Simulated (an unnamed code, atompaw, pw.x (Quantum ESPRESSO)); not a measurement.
## From atom to crystal: PAW (atompaw) potential for aluminium (Al)

aluminium (Al), PAW, made with atompaw 4.2.0.5 (PBE, scalar-relativistic). Core [Ne], reference 3s1.5 3p1.5. Waves: 3s (bound): rc 2.50 bohr; 3s channel at 0.25 Ry: rc 2.50 bohr; 3p (bound): rc 2.00 bohr; 3p channel at 1.65 Ry: rc 2.50 bohr; 3d channel at 0.2 Ry: rc 2.50 bohr; 3d channel at 1.15 Ry: rc 2.50 bohr. Local part: troulliermartins scheme with l = 3 at 0.5 Ry, radius 2.05 bohr. Core correction: smooth core density matched at 1.80 bohr. Augmentation charge: besselshape compensation charge, radius 2.50 bohr; PAW radius 2.50 bohr; waves and projectors: custom polynom2 7 10 vanderbiltortho.

Atomic tests: cutoffs needed: 8 Ry and 15 Ry (the cutoffs (Ry, on a coarse ladder) from which the occupation-weighted sum of valence levels, in a spherical-Bessel basis at the reference potential, stays within 10 and 1 mRy of its value at 400 Ry); ghost test: no extra level below or beside the all-electron valence levels (s, p, d, f tested) (spherical-Bessel basis up to 400 Ry, 20 bohr box); lowest eigenvalue of the overlap operator: 0.67 (p channel).

Crystal test: bcc Al in pw.x 7.5, no spin, 14³ k-points, Fermi–Dirac smearing 0.01 Ry, cutoffs 40/400 Ry. The reference is all-electron LAPW (unnamed code) with the same functional, mesh and smearing; V0 and B0 come from Birch–Murnaghan fits to the pressures at five volumes. Errors are pseudo minus all-electron; Δ is the rms difference of the E(V) curves that follow from these fits, minima aligned, over ±6 % about the mean V0. Mesh and smearing are coarse, so the numbers serve the comparison and aren't converged zero-temperature values; the lattice is a test structure that the element need not adopt.

```json
{"V (Å³/atom)": "16.098", "P all-electron (GPa)": "4.02", "P pseudo (GPa)": "3.92"}
{"V (Å³/atom)": "16.521", "P all-electron (GPa)": "1.91", "P pseudo (GPa)": "1.80"}
{"V (Å³/atom)": "16.945", "P all-electron (GPa)": "0.07", "P pseudo (GPa)": "-0.04"}
{"V (Å³/atom)": "17.369", "P all-electron (GPa)": "-1.53", "P pseudo (GPa)": "-1.65"}
{"V (Å³/atom)": "17.792", "P all-electron (GPa)": "-2.94", "P pseudo (GPa)": "-3.06"}
```

All-electron: a0 = 3.237 Å (V0 = 16.96 Å³/atom), B0 = 68.4 GPa.

Pseudopotential: mean pressure error (GPa): -0.11; a0 (Å): 3.235; a0 error (%): -0.06; B0 error (%): +1.0; Δ (meV/atom): 0.4.

Question: At the middle volume, how do free energy and pressure move when the wave cutoff is lowered (ecutrho held at 400 Ry)?

Answer:

| cutoff (Ry) | shift of F (meV/atom) | shift of P (GPa) |
| --- | --- | --- |
| 18 | +7.5 | -0.08 |
| 24 | +3.8 | -0.01 |
| 32 | +0.5 | -0.02 |

The run at the middle volume (104 k-points, 17 iterations) took about 15 s on one core of a shared host (Intel(R) Xeon(R) 6975P-C, 192 threads, 756 GiB, load 121).
